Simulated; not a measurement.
⁷³Ge nuclear quadrupole resonance in GePd under strain

Cell: an entry of the Crystallography Open Database (COD), relaxed with PBE at fixed cell and then changed (z compressed by 3 %, ions relaxed).

```
Ge Pd
1.0
     5.78200    0.00000    0.00000
     0.00000    3.48100    0.00000
     0.00000    0.00000    6.07123
Ge Pd
4 4
Cartesian
  4.7306 2.6107 3.5114
  1.0514 0.8702 2.5598
  3.9424 0.8702 0.4758
  1.8396 2.6107 5.5954
  5.7329 2.6107 1.1376
  0.0491 0.8702 4.9336
  2.9401 0.8702 4.1732
  2.8419 2.6107 1.8980
```

Atoms are numbered from 1 in the order listed; like atoms form one site, named after its first atom.

Method: Kohn–Sham DFT, PBE, plane waves and PAW, scalar-relativistic, 420 eV cutoff, Γ-centred 8×13×8 k-points, Fermi–Dirac smearing 0.05 eV.

⁷³Ge: I = 9/2, Q = -196.0 mb (year-2017 value). Static lattice, zero field.

Task: At which frequencies do the ⁷³Ge NQR lines lie?

Result: For I = 9/2 and η = 0 the lines are |C_Q|/24 times 1, 2, 3 and 4; η shifts the lowest up most. At large η the states mix, and weaker lines appear at sums of the main ones; lines under 5 % of the strongest are left out.

```
site       atoms  V_zz (10²¹ V/m²)  C_Q (MHz)     η        line frequencies (MHz)
  Ge  1, 2, 3, 4             -5.72       27.1  0.26  1.66, 2.13, 3.34, 3.79, 4.49
```

The run finds no gap above 0.1 eV (a metal, or nearly one), so the gradients can move by 10 % or more with the k-mesh. Without spin–orbit coupling (the program notes it for Pd) the gradients can shift by some per cent, and by up to a factor of two, as the program warns. At this changed cell the PBE pressure is 13 GPa.

The relaxation (3 steps) took 3.1 min of wall time (2.9 min of CPU time) and 1.5 GiB at its peak, on 1 thread of Intel Xeon Platinum 8488C (Sapphire Rapids) (x86_64; 16 cores open to the job, memory cap 3.0 GiB, no GPU), a shared host with a load of 0.4 a core.
